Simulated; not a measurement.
input.yaml

```yaml
crystal:
  lattice:
    - [3.3545033618, 0.0, 0.0]
    - [-1.6772516809, 2.9050851284, 0.0]
    - [0.0, 0.0, 10.7629799172]
  atoms:
    - { symbol: Lu, position: [0.0, 0.0, 1.0] }
    - { symbol: Lu, position: [1.0, 1.0, 0.5] }
    - { symbol: Lu, position: [0.3333333333, 0.6666666667, 0.25] }
    - { symbol: Lu, position: [0.6666666667, 0.3333333333, 0.75] }
hamiltonian:
  xc: pbesol
  pseudopotentials:
    kind: paw
    paw:
      Lu: "pseudopotentials/Lu.paw"
basis:
  ecutwfc: 420
  fft_grid_basis: typed
kpoints:
  mp_grid: { grid: [12, 12, 4], shift: [0, 0, 0] }
magnetization:
  spin_polarized: false
scf:
  occupations: { method: fermi_dirac, width: 0.1 }
  lower_state_search: "off"
output:
  stress: true
```

Output

```
Warning: the record states the generating functional pbe (its physics header spells it `PBE`), which answers neither for hamiltonian.xc's functional nor for the pbesol family's — results may be inconsistent (PPs are generated against a specific XC)
Engine: dft, aarch64-unknown-linux-gnu
Pseudopotentials: kind: paw
Pseudopotential: Lu, paw, valence charge 25, recommended cutoff 420 eV (normal) 
Functional definition: PBEsol
  exchange = pbesol_x
  correlation = pbesol_c
Crystal: 4 atoms, lattice volume = 104.887 Å³
Basis set: ecut = 420 eV, 2075 PW (Γ)
Bands: 60, of which v1, the nominal top of the filled ones, is band 50 counted from 1 (49 counted from 0)
Symmetry: 24 space group operations
Space group: P63/mmc (ITA 194), of the structure as read, at distance tolerance 4.7e-5 Å
k-points: 57 of 576
Non-local potential: Lu, projectors of the file, l = 0: 3, l = 1: 2, l = 2: 2, l = 3: 3
PAW form: soft (Blöchl's): semilocal exchange-correlation on the pseudo side does not see the compensation charge
PAW frozen core: Lu, regenerated for the run's functional, and the local potential with it (the file was generated under x = pbe(κ = 0.804, μ = 0.2195149727645171), c = pbe(β = 0.06672455060314922))
PAW one-centre angular grid: Lu, 590 points (default); XC on 64 Gauss nodes
Initial density: superposition of atomic densities (neutral atoms: chi_scale 0, normalization atom), corrected by the library's trained network
Initial wavefunctions: pseudopotential atomic-orbital guess
Functional: x = pbesol(κ = 0.804, μ = 0.12345679012345678), c = pbesol(β = 0.046)
SCF iter   1: F=—  HF=-58445.957354 eV  |F-HF|=—  |Δ(HF+E_count)|=         —  Δρ=2.86e-3  dr2=7.23e-3  ethr=1.77e-3  ⟨swp⟩=6.8  Hψ=13636  notcnv=0
SCF iter   2: F=—  HF=-58445.942120 eV  |F-HF|=—  |Δ(HF+E_count)|=   1.52e-2  Δρ=1.82e-3  dr2=3.11e-3  ethr=7.23e-6  ⟨swp⟩=3.0  Hψ=8456  notcnv=0
SCF iter   3: F=—  HF=-58445.942195 eV  |F-HF|=—  |Δ(HF+E_count)|=   7.45e-5  Δρ=1.11e-3  dr2=7.36e-4  ethr=3.11e-6  ⟨swp⟩=3.0  Hψ=7805  notcnv=0
SCF iter   4: F=—  HF=-58445.941166 eV  |F-HF|=—  |Δ(HF+E_count)|=   1.03e-3  Δρ=5.09e-4  dr2=2.16e-4  ethr=7.36e-7  ⟨swp⟩=3.6  Hψ=8865  notcnv=0
SCF iter   5: F=—  HF=-58445.941173 eV  |F-HF|=—  |Δ(HF+E_count)|=   7.16e-6  Δρ=9.65e-5  dr2=1.29e-5  ethr=2.16e-7  ⟨swp⟩=3.4  Hψ=8225  notcnv=0
SCF iter   6: F=—  HF=-58445.941145 eV  |F-HF|=—  |Δ(HF+E_count)|=   2.85e-5  Δρ=7.05e-5  dr2=4.04e-6  ethr=1.29e-8  ⟨swp⟩=3.0  Hψ=8413  notcnv=0
SCF iter   7: F=—  HF=-58445.941134 eV  |F-HF|=—  |Δ(HF+E_count)|=   1.04e-5  Δρ=2.95e-5  dr2=4.55e-7  ethr=4.04e-9  ⟨swp⟩=3.0  Hψ=8264  notcnv=0
SCF iter   8: F=-58445.941132 eV  HF=-58445.941132 eV  |F-HF|=2.95e-8  |Δ(HF+E_count)|=   2.42e-6  Δρ=7.89e-6  dr2=5.59e-8  ethr=1.00e-10  ⟨swp⟩=8.0  Hψ=22108  notcnv=0
SCF 1 converged in 8 iterations: F = -58445.941132 eV  dr2 = 5.59e-8
SCF converged after 8 iterations
Free energy (F): -58445.941132 eV
Harris-Foulkes:  -58445.941132 eV  (|F-HF|=2.95e-8)
Internal energy: -58445.766483 eV  (E = F + TS)
E sigma→0 (E₀):  -58445.853807 eV
Entropy (-TS):   -0.174649 eV (-43.662 meV/atom)
Fermi energy:    15.302874 eV
--- Per-component energies (eV) ---
  E_band       = 160.770758
  E_kinetic    = 1683.597645
  E_local      = -25937.085596  (includes V_loc(G=0)·N_el)
  E_nonlocal   = 2329.568507
  E_hartree    = 10862.648735
  E_xc         = -867.586271
  E_vxc        = -1032.241996  (∫ρ·V_xc dr)
  E_paw        = -29023.778427  (= ΣΔE_a)
  E_vpaw       = 1391.649927  (= ΣTr[D̂ρ^β])
  E_aug_tail   = 0.000130  (compensation charges beyond the density's cutoff)
  E_ewald      = -17497.899877
  E_core_change = 4.768671  (= ΣΔE_core)
  E_smearing   = -0.174649  (= −TS)
  E_closure    = -0.000000  (closes the sum)
  Σ components = -58445.941132   (vs F -58445.941132, Δ=0.00e0)
--- Stress (GPa, compression-positive) ---
        1.946866       0.000000       0.000000
        0.000000       1.946866       0.000000
        0.000000       0.000000       2.149425
  P = ⅓ Tr σ = 2.0144 GPa (20.144 kbar)
```

The PBEsol equation of state behind this (4 atoms in its input) needed 13 s on 2 threads (processor not recorded). The program was a development build.
